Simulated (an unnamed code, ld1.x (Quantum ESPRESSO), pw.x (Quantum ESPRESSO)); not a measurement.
## pw.x on fcc Au: one setting changed

Potential: PAW, ld1.x (Quantum ESPRESSO) 7.5, PBEsol; core [Kr] 4d10 4f14, reference 5s2 5p6 5d10 6s1 6p0; waves: 5s (bound): rcut 1.20, rcutus 1.40 bohr; 6s (bound): rcut 1.20, rcutus 1.40 bohr; 5p (bound): rcut 1.75, rcutus 1.85 bohr; 6p (bound, empty): rcut 1.75, rcutus 1.85 bohr; 5d (bound): rcut 2.00, rcutus 2.15 bohr; 5d channel at -0.3 Ry: rcut 2.00, rcutus 2.15 bohr; local part: all-electron potential smoothed inside 1.65 bohr (lloc = -2); core correction: Bessel-smoothed model core inside 0.80 bohr; augmentation: PSQ, inside the norm-conserving radii.

The reference run (k-mesh 14³, cutoffs 75/600 Ry, Fermi–Dirac 0.01 Ry, mixing_beta 0.4, conv_thr 1e-9, no spin) gives -0.88 GPa at 17.095 Å³/atom, where all-electron LAPW gives -0.81 GPa. This run, with its own iteration cap, changes ecutrho/ecutwfc to 1, a wrong or extreme entry chosen on purpose.

```
&control
  calculation='scf', prefix='x', pseudo_dir='./', outdir='./tmp', tstress=.true., disk_io='none'
/
&system
  ibrav=0, nat=1, ntyp=1, ecutwfc=75, ecutrho=75, nbnd=18,
  occupations='smearing', smearing='fd', degauss=0.01
/
&electrons
  conv_thr=1e-09, mixing_beta=0.4, electron_maxstep=70
/
ATOMIC_SPECIES
Au 1.0 Au.UPF
CELL_PARAMETERS angstrom
  0.00000000 2.04462203 2.04462203
  2.04462203 0.00000000 2.04462203
  2.04462203 2.04462203 0.00000000
ATOMIC_POSITIONS crystal
Au 0.0000 0.0000 0.0000
K_POINTS automatic
14 14 14 0 0 0
```

```bash
pw.x < Au.scf.in > Au.scf.out
```

How does the run end?

It stops with "set_cutoff: ecutrho <= ecutwfc?!?".

```
Error in routine set_cutoff (1):
     ecutrho <= ecutwfc?!?
```

The run took about 0.1 s on one core of a shared host (Neoverse-V2, 96 threads, 742 GiB, load 39).
